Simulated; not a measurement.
# 6 guesses for LaSc2F and where they end

These are results of DFT PBE, scalar-relativistic, plane waves, PAW, not measurements. Settings: cutoff 420 eV, Γ-centred meshes spaced at most about 0.3 Å⁻¹, and about 0.25 Å⁻¹ or finer for metals (2π included), Gaussian smearing. Collinear spin in cells that started with moments and kept them past the coarse steps, no spin elsewhere.

Each guess was relaxed in cell and atoms at zero pressure, within the symmetry of its start. These are static total energies at zero pressure. Coordination counts La or Sc atoms around F (for each partner element, those within 1.25 times its shortest distance or 1.15 times the sum of covalent radii, where it is the nearest in units of that sum or under 1.3; the shortest distance is added where it is long for a bond).

| guess | made from | start group | V start (Å³/atom) | end group | V end (Å³/atom) | coordination at the end | gap on mesh (eV) | E over the lowest end (meV/atom) |
| --- | --- | --- | --- | --- | --- | --- | --- | --- |
| 1 | random cell | I4/mmm | 21.1 | I4/mmm | 25.2 | F 2 | 0 | 856 |
| 2 | random cell | I4/mmm | 20.1 | I4/mmm | 22.3 | F 6 | 0 | 0 |
| 3 | LiNdS2 type | P4/mmm | 20.7 | P4/mmm | 23.8 | F 6 from 2.9 Å | 0 | 1083 |
| 4 | random cell | P4/mmm | 21.0 | P4/mmm | 24.6 | F 2 | 0 | 777 |
| 5 | TaInSe2 type | P-6m2 | 19.3 | ? | ? | ? | ? | ? |
| 6 | random cell | P6/mmm | 38.9 | P6/mmm | 30.1 | F 2 | 0 | 655 |

Guess 5 as it starts:

```
La Sc F
1.0
     3.20033    0.00000    0.00000
    -1.60016    2.77156    0.00000
     0.00000    0.00000    8.69413
La Sc F
1 2 1
Direct
  0.66667 0.33333 0.50000
  0.33333 0.66667 0.67708
  0.33333 0.66667 0.32292
  0.33333 0.66667 0.00000
```

**Question.** Predict the end of this guess and its energy over the lowest end.

**Answer.** It ends in space group P-6m2 (No. 187), with a = 3.469 Å, c = 9.787 Å, 25.5 Å³/atom and no gap. It lies 130 meV/atom over the lowest end, above guess 2 and below guess 6. Counting La or Sc atoms around F, this end has F 2 and the lowest (guess 2) has F 6.

```yaml
crystal:
  lattice:
    - [3.46948, 0.00000, 0.00000]
    - [-1.73474, 3.00466, 0.00000]
    - [0.00000, 0.00000, 9.78667]
  atoms:
    - { symbol: La, position: [0.66667, 0.33333, 0.50000] }
    - { symbol: Sc, position: [0.33333, 0.66667, 0.79274] }
    - { symbol: Sc, position: [0.33333, 0.66667, 0.20726] }
    - { symbol: F, position: [0.33333, 0.66667, 0.00000] }
```

Formation energies are uncorrected and refer to the elements' standard structures at the same level (F₂ as a molecule).

**Question.** Is the lowest end bound against the elements?

**Answer.** Yes: its formation energy is −1.17 eV/atom. Whether it is stable depends on the other phases of the system, which aren't compared here.

A magnetic state wasn't ruled out in cells without spin, among them P6/mmm. Cells relaxed within their symmetry can be saddle points. A lower structure may well exist outside this small set. Some structure types and database cells were kept out of the candidates from the start, so a known form may be missing.

Timing: 6 of the runs behind this (PBE cell relaxation; inputs of 4 atoms) needed 2.2 to 8.3 min of wall time each (median 3.1 min), on one thread of Arm Neoverse V1. Launch command: `dft run input.yaml --threads 1 --pin off --max-ram 2560MiB --backend cpu --events-out ev --progress --plain --runs-dir out`. The hosts were shared, so the times are rough. The program was a development build.
